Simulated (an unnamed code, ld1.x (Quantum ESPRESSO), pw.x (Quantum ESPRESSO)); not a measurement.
Equation-of-state test of one TM potential (beryllium)

- Element: Be (Z = 4)
- Generator: ld1.x (Quantum ESPRESSO) 7.5
- Type: norm-conserving Troullier–Martins (Kleinman–Bylander form)
- Functional: PBE
- Relativity: scalar-relativistic
- Frozen core: [He]
- Valence charge: 2
- Reference configuration: 2s2 2p0
- Partial waves: 2s (bound): rc 1.70 bohr; 2p (bound, empty): rc 3.95 bohr; 3d channel at 0.25 Ry: rc 3.80 bohr
- Local potential: the d channel
- Core correction: a·sin(br)/r model core inside 1.65 bohr

Atomic tests: cutoffs needed: 10 Ry and 25 Ry (the cutoffs (Ry, on a coarse ladder) from which the occupation-weighted sum of valence levels, in a spherical-Bessel basis at the reference potential, stays within 10 and 1 mRy of its value at 400 Ry); ghost test: no extra level below or beside the all-electron valence levels (s, p, d, f tested) (spherical-Bessel basis up to 400 Ry, 20 bohr box); largest excitation error: -147 meV (all-electron minus pseudo) for 2s0 2p1, out of 5 test configurations.

Crystal test: diamond Be in pw.x 7.5, no spin, 9³ k-points, Fermi–Dirac smearing 0.01 Ry, cutoffs 50/200 Ry. The reference is all-electron LAPW (unnamed code) with the same functional, mesh and smearing; V0 and B0 come from Birch–Murnaghan fits to the pressures at five volumes. Errors are pseudo minus all-electron; Δ is the rms difference of the E(V) curves that follow from these fits, minima aligned, over ±6 % about the mean V0. Mesh and smearing are coarse, so the numbers serve the comparison and aren't converged zero-temperature values; the lattice is a test structure that the element need not adopt.

All-electron: a0 = 4.900 Å (V0 = 14.71 Å³/atom), B0 = 43.6 GPa.

Problem. How far does the potential miss the all-electron equation of state?

Solution. mean pressure error (GPa): -5.19. The pressure does not cross zero within the volumes sampled, so no fit is given. The largest radius (3.95 bohr) exceeds half the bond length (2.01 bohr), so the spheres overlap, which is one possible source of error among others. This is a poor potential for the solid.

```csv
V (Å³/atom),P all-electron (GPa),P pseudo (GPa)
14.006,2.32,-3.59
14.374,1.04,-4.49
14.743,-0.10,-5.27
15.112,-1.12,-5.96
15.480,-2.04,-6.56
```

Problem. At the middle volume, how do free energy and pressure move when the wave cutoff is lowered (ecutrho kept at four times it)?

Solution.

```csv
cutoff (Ry),shift of F (meV/atom),shift of P (GPa)
22,+8.7,+0.00
30,+4.5,-0.13
40,+0.6,-0.05
```

The run at the middle volume (35 k-points, 6 iterations) took about 2.2 s on one core of a shared host (AMD EPYC 9R45, 192 threads, 1484 GiB, load 13).
